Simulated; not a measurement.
## TaO2: levels along high-symmetry lines

```yaml
crystal:
  lattice:
    - [2.97657, 0.00000, 0.00000]
    - [-1.48829, 2.57779, 0.00000]
    - [0.00000, 0.00000, 6.14218]
  atoms:
    - { symbol: Ta, position: [0.00000, 0.00000, 0.00000] }
    - { symbol: O, position: [0.33333, 0.66667, 0.19225] }
    - { symbol: O, position: [0.33333, 0.66667, 0.80775] }
```

Atoms are numbered in the order listed.

The cell was built from the MoS2 1H type and relaxed in the same program, and has space group P-6m2; it needn't be a known or the stable phase.

Spin polarisation is left out, and whether a magnetic state lies lower isn't shown here.

Spin–orbit coupling is left out, though it moves levels of the heavy atoms by tenths of an eV or more.

Level of theory: DFT, PBE, all-electron LAPW, scalar-relativistic.

Sampling and basis: a Γ-centred 15×15×7 k mesh, Fermi–Dirac smearing of 0.03 eV, basis error target 0.5 meV/atom, no spin polarisation.

Points in fractions of the reciprocal vectors of this cell: Γ (0, 0, 0), M (0.5, 0, 0), K (0.333, 0.333, 0), A (0, 0, 0.5), L (0.5, 0, 0.5), H (0.333, 0.333, 0.5). The path joins them by straight lines in the order Γ–M–K–Γ–A–L–H–A–L; legs that retrace an earlier one aren't tabulated. Energies are in eV from the Fermi level.

Question: Is there a gap?

Answer: none: with an odd electron count and no spin polarisation the bands can't all be full, a metal in this set-up (spin order or a larger cell could open a gap).

Question: List the levels between -20 and 4.5 eV at the symmetry points.

Answer: 
Γ: -19.57, -17.71, -6.76, -4.99 (×2), -3.62 (×2), -2.07, 1.70, 3.35, 3.82 (×2)
M: -18.53, -18.21, -6.76, -5.07, -4.94, -4.91, -3.31, -2.10, 0.18, 4.36
K: -18.34, -18.22, -6.61, -5.36, -4.80, -4.55, -3.35, -2.35, -0.03, 2.69
A: -19.56, -17.73, -6.63, -4.99 (×2), -3.62 (×2), -2.43, 1.96, 3.45, 3.83 (×2)
L: -18.52, -18.21, -6.73, -5.11, -4.94, -4.82, -3.30, -2.26, 0.23, 4.37
H: -18.34, -18.23, -6.62, -5.34, -4.71, -4.53, -3.38, -2.48, -0.03, 2.72

Time and hardware: the run behind this (3 atoms in its input) took 4.5 min of wall time on one thread of AMD EPYC 7R43 (Zen 3), with a peak memory of 0.81 GiB. The command was `dft run input.yaml --threads 1 --pin off --max-ram 3072MiB --backend cpu --events-out ev --progress --plain --runs-dir out`. The host was shared, and the program was a development build.
